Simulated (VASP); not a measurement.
# FeGe: Mössbauer parameters

FeGe, P2_13 (no. 198), 8 atoms in the cell. PBE, DFT+U, Moessbauer parameters; PAW potentials Ge_d, Fe (PBE set).

Hubbard U: Fe shell d, U 4.

## Input

INCAR:
```
GGA      = PE             # functional
PREC     = Accurate       # precision mode
ENCUT    = 800            # plane-wave cutoff, eV
EDIFF    = 1E-8           # SCF threshold, eV
LREAL    = F              # projectors in reciprocal space
LASPH    = T              # aspherical terms in the spheres
ALGO     = Normal         # electronic algorithm
NELM     = 120            # most SCF steps
LWAVE    = F              # write WAVECAR
LCHARG   = F              # write CHGCAR
ISMEAR   = 0              # smearing method
SIGMA    = 0.02           # smearing width, eV
ISPIN    = 2              # spin polarisation
MAGMOM   = 0 0 0 0 3 3 3 3 # initial moments
LORBIT   = 11             # projections on sites
LMAXMIX  = 4              # l up to which the mixer works
LEFG     = T            
QUAD_EFG = -196 160     
LHYPERFINE= T            
NGYROMAG = -1.4897 1.3789
LDAU     = T              # DFT+U
LDAUTYPE = 2            
LDAUL    = -1 2           # shell
LDAUU    = 0 4            # U, eV
LDAUJ    = 0 0          
KPAR     = 4             
```

KPOINTS:
```
Automatic mesh
0
Gamma
  10 10 10
  0 0 0
```

POSCAR:
```
FeGe
1.0
    4.6890000000      0.0000000000      0.0000000000
    0.0000000000      4.6890000000      0.0000000000
    0.0000000000      0.0000000000      4.6890000000
Ge Fe
4 4
Direct
    0.1580000000      0.3420000000      0.6580000000
    0.3420000000      0.6580000000      0.1580000000
    0.6580000000      0.1580000000      0.3420000000
    0.8420000000      0.8420000000      0.8420000000
    0.8650000000      0.6350000000      0.3650000000
    0.6350000000      0.3650000000      0.8650000000
    0.3650000000      0.8650000000      0.6350000000
    0.1350000000      0.1350000000      0.1350000000
```

Commands:
```
cat potpaw_PBE.64/Ge_d/POTCAR potpaw_PBE.64/Fe/POTCAR > POTCAR
mpirun -np 4 vasp_std > vasp.out
```

## Result

Resonant nuclei:

| Atoms | Quadrupole splitting (mm/s) | Contact field (T) |
|---|---|---|
| Fe1, Fe2, Fe3, Fe4 | -0.49 | -21.7 |

Isotopes: Ge-73, Fe-57, excited state.

Limits: The run is of a ferromagnetic state; the crystal's own order may differ; these potentials hold the 3s shell of Fe in the core; contact fields depend strongly on where it sits.

VASP 6.6.1 took 538 s on 4 cores (Intel Xeon 6975P-C (Granite Rapids)), a shared host.
